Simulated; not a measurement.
**What DFT gives for Al₂SnP**

```
CELL_PARAMETERS angstrom
-2.81124 5.99802 2.97744
2.81493 0.08443 2.81226
2.84046 2.98417 0.05890
ATOMIC_POSITIONS crystal
Al 0.02071 0.04753 0.96403
Al 0.53975 0.50223 0.00938
Sn 0.10406 0.37237 0.32535
P 0.63539 0.90052 0.28389
```

Single point with r2SCAN, no spin polarisation. Cutoff 500 eV, PAW datasets, 3×5×6 Γ-centred k mesh, fermi-dirac filling (width 0.0135 eV).

- Stress: The pressure is 9.9 GPa (compression positive), so with the atoms held at these fractions the cell would first expand; the forces are large, so a full relaxation may end otherwise. The principal stresses -4.5, 4.4, 30.0 GPa differ, so its shape would change too.
- Charges: Bader charges in e: Al +1.76 to +1.87, Sn -1.62, P -2.02. In the mean Al gives up most and P takes most.
- Forces: The largest is on Sn3: 7.71 eV/Å, components (-5.28, -3.65, 4.27). It makes 167° with the line to a nearest neighbour, Al1 at 2.11 Å, pointing away from it.
- Electronic structure: It is a metal, with about 1.5 states/eV a cell as the mean within 0.25 eV of the Fermi level, mostly Sn p (48 %), Al p (27 %) and P p (20 %).

Origin: a cell with a point defect, so it need not be a known compound. Caveats: the k mesh is coarse if the cell is a metal; atoms or cell far from equilibrium.

The run behind this (4 atoms in its input) needed 82 s of wall time on 2 threads (processor not recorded). The program was a development build.
